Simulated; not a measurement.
The calculation used DFT PBE, scalar-relativistic, plane waves, PAW. All cells share a 420 eV cutoff and Γ-centred k meshes spaced at most about 0.3 Å⁻¹ (about 0.25 or finer for metals, 2π included). Collinear spin in cells that started with moments and kept them past the coarse steps, no spin elsewhere.

Each of these unrelaxed guesses is relaxed in cell and atoms within its symmetry. A guess keeps its type if space group and coordination stay and the shape of the cell changes little (axis ratios within about 15 %, angles within 6°); the volume may change.

1. AlTl2O4

```
CELL_PARAMETERS angstrom
4.92192 0.00000 0.00000
0.00000 3.23450 0.00000
-2.12559 0.00000 5.18342
ATOMIC_POSITIONS crystal
Al 0.24155 0.00000 0.08052
Tl 0.75063 0.00000 0.25021
Tl 0.75063 0.50000 0.75021
O 0.48310 0.00000 0.82770
O 0.48310 0.50000 0.32770
O 0.00000 0.50000 0.16667
O 0.00000 0.00000 0.66667
```

2. SiBiS2

```
CELL_PARAMETERS angstrom
4.62651 0.00000 0.00000
-2.31326 4.00668 0.00000
0.00000 0.00000 9.25609
ATOMIC_POSITIONS crystal
Si 0.00000 0.00000 0.00000
Si 0.00000 0.00000 0.50000
Bi 0.33333 0.66667 0.25000
Bi 0.66667 0.33333 0.75000
S 0.33333 0.66667 0.58600
S 0.66667 0.33333 0.08600
S 0.33333 0.66667 0.91400
S 0.66667 0.33333 0.41400
```

3. CoRu3 (collinear spin from parallel moments)

```
CELL_PARAMETERS angstrom
2.58295 0.00000 0.00000
-1.29148 2.23690 0.00000
0.00000 0.00000 8.75320
ATOMIC_POSITIONS crystal
Co 0.33333 0.66667 0.00000
Ru 0.33333 0.66667 0.50000
Ru 0.66667 0.33333 0.25000
Ru 0.66667 0.33333 0.75000
```

Question: Which guesses survive the relaxation?

Answer: Guess 3 keeps its type.

| guess | kept | start group | end group | V start (Å³/atom) | V end | b/a and c/a, end over start | nearest neighbours start | nearest neighbours end |
| --- | --- | --- | --- | --- | --- | --- | --- | --- |
| 1 | no | Pm | Pm | 11.8 | 16.7 | 0.94, 1.11 | Al 7, O 5/6, Tl 6/7 | Al 4, O 1/2/3, Tl 2/5 |
| 2 | no | P6_3/mmc | P6_3/mmc | 21.4 | 28.0 | 1.00, 3.60 | Bi 8, S 11, Si 6 | Bi 6, S 3, Si 6 |
| 3 | yes | P-6m2 | P-6m2 | 12.6 | 13.1 | 1.00, 0.92 | Co 12, Ru 12 | Co 12, Ru 12 |

Neighbours count within 15 % of an atom's shortest distance; end groups are read at 0.02 Å (0.05 Å in metals).

No dispersion correction is applied, so the spacing and binding between layers, chains or molecules are poorly described (AlTl2O4 Pm, SiBiS2 P6_3/mmc). Spin–orbit coupling, which can matter for Bi and Tl, is left out. In AlTl2O4 Pm an odd number of electrons in the primitive cell allows no gap without spin; a larger cell or a magnetic state could open one. The magnetic state reached may not be the lowest. Cells relaxed within their symmetry can be saddle points.

In counts of neighbours, a slash parts the counts of unlike sites.

Timing: 3 of the runs behind this (PBE cell relaxation; inputs of 4 to 8 atoms) needed 49 s to 8.8 min of wall time each, on 1 to 4 threads of Intel Xeon at 2.5 GHz (Skylake/Cascade Lake) or Intel Xeon at 2.7 GHz. Launch command of the longest: `dft run input.yaml --threads 1 --pin off --max-ram 2560MiB --backend cpu --events-out ev --progress --plain --runs-dir out`. The hosts were shared, so the times are rough. The program was a development build.
